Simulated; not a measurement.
All numbers below come from DFT PBE, scalar-relativistic, plane waves, PAW. Settings: cutoff 420 eV, Γ-centred meshes spaced at most about 0.3 Å⁻¹, and about 0.25 Å⁻¹ or finer for metals (2π included), Gaussian smearing. No spin polarisation.

These are static total energies at zero pressure.

Problem. Order these relaxed structures of In2Ga3N5 by energy, lowest first, with the energy over the lowest of them.
A. Space group R-3m (No. 166), trigonal, a = 3.144 Å, c = 38.691 Å. Around In lie 6 N at 2.31 Å; Ga on a site of symmetry 3m is surrounded by 6 N at 2.17–2.19 Å; Ga on a site of symmetry -3m has 6 N at 2.17 Å; around N on a site of symmetry -3m lie 6 Ga at 2.19 Å; 2 more sites not described.
B. Space group I4/mmm (No. 139), tetragonal, a = 3.174 Å, c = 22.297 Å. Around In lie 6 N at 2.24–2.29 Å; around Ga on a site of symmetry 4mm lie 1 N at 2.03 Å and 5 N at 2.24–2.27 Å; Ga on a site of symmetry 4/mmm has 6 N at 2.24–2.27 Å; N on a site of symmetry 4mm is surrounded by 1 Ga at 2.03 Å, 4 Ga at 2.24 Å and 1 In at 2.29 Å; 2 more sites not described.

Solution. A (0 meV/atom), B (36 meV/atom). Counting N atoms around Ga and In (those within 1.25 times the shortest such distance or 1.15 times the sum of covalent radii, 1.27 where that leaves under three; a plus sign parts nearer from farther groups; a slash parts the counts of unlike sites): A has In 6, Ga 6; B has In 6, Ga 1+5/6. Both come from invented guesses. Even the lowest of the cells shown lies +0.21 eV/atom against the elements.

Cells relaxed within their symmetry can be saddle points. Some types were kept out of the candidates beforehand, so the set may lack a known form.
